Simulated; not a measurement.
# Na4ICl3: competing structures

Computed with DFT PBE, scalar-relativistic, plane waves, PAW. Settings: cutoff 420 eV, Γ-centred meshes spaced at most about 0.3 Å⁻¹ (2π included), Gaussian smearing. No spin polarisation.

The zero of energy is the elements' standard structures at the same level (Cl₂ as a molecule); no fitted shifts are applied.

Temperature and zero-point effects are left out. The comparison covers the computed candidates alone. Spin–orbit coupling, which can matter for I, is left out. Kohn–Sham gaps at this level usually fall short of measured ones. The missing spin–orbit coupling can work the other way here. The reference form of I is held partly by dispersion forces, which this level lacks.

Invented guesses were relaxed alike, and ends that match in structure were merged. ΔE counts from the first row. Coordination counts Cl or I atoms around Na (for each partner element, those within 1.25 times its shortest distance or 1.15 times the sum of covalent radii, where it is the nearest in units of that sum or under 1.3; a plus sign parts groups by distance over the sum of covalent radii; a slash parts the counts of unlike sites).

```
#                           reached from  type and space group  atoms  Å³/atom  coordination  ΔE (meV/atom)  gap on mesh (eV)
1                   CaPb3Se4 type (Cmmm)         Cmmm (No. 65)      8     26.1          Na 6              0              3.50
2  Mn3B4W type (Pm), changed on relaxing         Pmmm (No. 47)      8     26.3      Na 2+4/6              0              3.64
3                  Ce4GeS3 type (I4/mmm)      I4/mmm (No. 139)      8     26.4          Na 6              7              4.36
4                  Pb4Se3S type (P4/mmm)      P4/mmm (No. 123)      8     26.5      Na 4+2/6              7              3.97
5                    VAg3O4 type (I-42m)       I-42m (No. 121)      8     33.8          Na 4             37              3.96
6                  Mg4Te3Se type (P-4m2)       P-4m2 (No. 115)      8     33.7          Na 4             37              3.48
```

The first two are tied within the noise. The first: Space group Cmmm (No. 65), orthorhombic, a = 8.392 Å, b = 11.844 Å, c = 4.199 Å. Na on a site of symmetry m2m has 5 Cl at 2.84–2.97 Å and 1 I at 3.08 Å; around Na on a site of symmetry 2mm lie 4 Cl at 2.85–2.97 Å and 2 I at 3.09 Å; I is surrounded by 6 Na at 3.08–3.09 Å; around Cl on a site of symmetry 2/m lie 6 Na at 2.97 Å; around Cl on a site of symmetry mmm lie 6 Na at 2.84–2.85 Å. Its energy over the elements is −1.672 eV/atom. A negative formation energy is needed for stability but isn't enough: competing phases decide. An observed structure of this formula, if there is one, may be missing.

Space group Cmmm (No. 65). a = 8.392 Å, b = 11.844 Å, c = 4.199 Å, α = 90.00°, β = 90.00°, γ = 90.00°
```csv
atom,site,symmetry,x,y,z
Na,4i,m2m,0.5000,0.2600,0.0000
Na,4h,2mm,0.7707,0.0000,0.5000
I,2b,mmm,0.5000,0.0000,0.0000
Cl,4f,..2/m,0.2500,0.7500,0.5000
Cl,2a,mmm,0.0000,0.0000,0.0000
```

The second: Space group Pmmm (No. 47), orthorhombic, a = 4.172 Å, b = 5.983 Å, c = 8.414 Å. Na on a site of symmetry mmm has 2 I at 2.99 Å and 4 Cl at 3.03 Å; Na on a second site of symmetry mmm is surrounded by 6 Cl at 2.89–2.99 Å; around I lie 6 Na at 2.99–3.14 Å; around Cl on a site of symmetry mmm lie 4 Na at 2.80 Å and 2 Na at 2.99 Å; 2 more sites not described. Counting Cl or I atoms around Na, the first has Na 6 and the second has Na 2+4/6. Cells relaxed within their symmetry can be saddle points.
